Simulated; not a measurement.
Input

```yaml
crystal:
  lattice:
    - [2.4919492027, 0.0, 0.0]
    - [-1.2459746013, 2.1580913145, 0.0]
    - [0.0, 0.0, 4.0145127709]
  atoms:
    - { symbol: Co, position: [0.3333333333, 0.6666666667, 0.25] }
    - { symbol: Co, position: [0.6666666667, 0.3333333333, 0.75] }
hamiltonian:
  xc: lda
  pseudopotentials:
    kind: paw
    paw:
      Co: "pseudopotentials/Co.paw"
basis:
  ecutwfc: 420
  fft_grid_basis: typed
kpoints:
  mp_grid: { grid: [25, 25, 13], shift: [0, 0, 0] }
magnetization:
  spin_polarized: false
scf:
  occupations: { method: fermi_dirac, width: 0.1 }
output:
  stress: true
```

and its output:

```
Warning: the record states the generating functional pbe (its physics header spells it `PBE`), which answers neither for hamiltonian.xc's functional nor for the lda family's — results may be inconsistent (PPs are generated against a specific XC)
Engine: dft, x86_64-unknown-linux-gnu
Pseudopotentials: kind: paw
Pseudopotential: Co, paw, valence charge 17, recommended cutoff 420 eV (normal) 
Functional definition: SPW92
  exchange = slater_x
  correlation = pw_c
Crystal: 2 atoms, lattice volume = 21.589 Å³
Basis set: ecut = 420 eV, 403 PW (Γ)
Bands: 21, of which v1, the nominal top of the filled ones, is band 17 counted from 1 (16 counted from 0)
Symmetry: 24 space group operations
Space group: P63/mmc (ITA 194), of the structure as read, at distance tolerance 2.8e-5 Å
k-points: 455 of 8125
Non-local potential: Co, projectors of the file, l = 0: 3, l = 1: 2, l = 2: 3, l = 3: 1
PAW form: soft (Blöchl's): semilocal exchange-correlation on the pseudo side does not see the compensation charge
PAW frozen core: Co, regenerated for the run's functional, and the local potential with it (the file was generated under x = pbe(κ = 0.804, μ = 0.2195149727645171), c = pbe(β = 0.06672455060314922))
PAW one-centre angular grid: Co, 590 points (default); XC on 64 Gauss nodes
Initial density: superposition of atomic densities (neutral atoms: chi_scale 0, normalization atom), corrected by the library's trained network
Initial wavefunctions: pseudopotential atomic-orbital guess
Functional: x = slater, c = lda
SCF iter   1: F=—  HF=-10125.187986 eV  |F-HF|=—  |Δ(HF+E_count)|=         —  Δρ=2.25e-2  dr2=4.72e-2  ethr=1.77e-3  ⟨swp⟩=4.3  Hψ=35042  notcnv=0
SCF iter   2: F=—  HF=-10125.180271 eV  |F-HF|=—  |Δ(HF+E_count)|=   7.72e-3  Δρ=8.11e-3  dr2=5.91e-3  ethr=1.39e-4  ⟨swp⟩=2.9  Hψ=18234  notcnv=0
SCF iter   3: F=—  HF=-10125.179454 eV  |F-HF|=—  |Δ(HF+E_count)|=   8.17e-4  Δρ=9.32e-4  dr2=6.07e-5  ethr=1.74e-5  ⟨swp⟩=2.7  Hψ=16710  notcnv=0
SCF iter   4: F=—  HF=-10125.179439 eV  |F-HF|=—  |Δ(HF+E_count)|=   1.45e-5  Δρ=1.39e-4  dr2=1.07e-6  ethr=1.79e-7  ⟨swp⟩=2.3  Hψ=15908  notcnv=0
SCF iter   5: F=—  HF=-10125.179439 eV  |F-HF|=—  |Δ(HF+E_count)|=   2.83e-7  Δρ=8.33e-5  dr2=3.58e-7  ethr=3.15e-9  ⟨swp⟩=2.5  Hψ=17333  notcnv=0
SCF iter   6: F=-10125.179439 eV  HF=-10125.179439 eV  |F-HF|=1.41e-9  |Δ(HF+E_count)|=   9.55e-8  Δρ=6.45e-6  dr2=2.25e-9  ethr=2.94e-10  ⟨swp⟩=2.7  Hψ=37053  notcnv=0
SCF 1 converged in 6 iterations: F = -10125.179439 eV  dr2 = 2.25e-9
SCF converged after 6 iterations
Free energy (F): -10125.179439 eV
Harris-Foulkes:  -10125.179439 eV  (|F-HF|=1.41e-9)
Internal energy: -10124.993343 eV  (E = F + TS)
E sigma→0 (E₀):  -10125.086391 eV
Entropy (-TS):   -0.186096 eV (-93.048 meV/atom)
Fermi energy:    18.308463 eV
--- Per-component energies (eV) ---
  E_band       = -491.607168
  E_kinetic    = 908.332591
  E_local      = -5656.341657  (includes V_loc(G=0)·N_el)
  E_nonlocal   = 915.930960
  E_hartree    = 2362.104312
  E_xc         = -315.285204
  E_vxc        = -409.295271  (∫ρ·V_xc dr)
  E_paw        = -2902.380799  (= ΣΔE_a)
  E_vpaw       = -974.441810  (= ΣTr[D̂ρ^β])
  E_aug_tail   = 0.000055  (compensation charges beyond the density's cutoff)
  E_ewald      = -5438.190101
  E_core_change = 0.836501  (= ΣΔE_core)
  E_smearing   = -0.186096  (= −TS)
  E_closure    = 0.000000  (closes the sum)
  Σ components = -10125.179439   (vs F -10125.179439, Δ=0.00e0)
--- Stress (GPa, compression-positive) ---
      -26.640949      -0.000000       0.000000
       -0.000000     -26.640949       0.000000
        0.000000       0.000000     -27.314419
  P = ⅓ Tr σ = -26.8654 GPa (-268.654 kbar)
```

Cost: a run of the calculation behind this (2 atoms in its input) took 1.7 s on 4 threads (processor not recorded). The program was a development build.
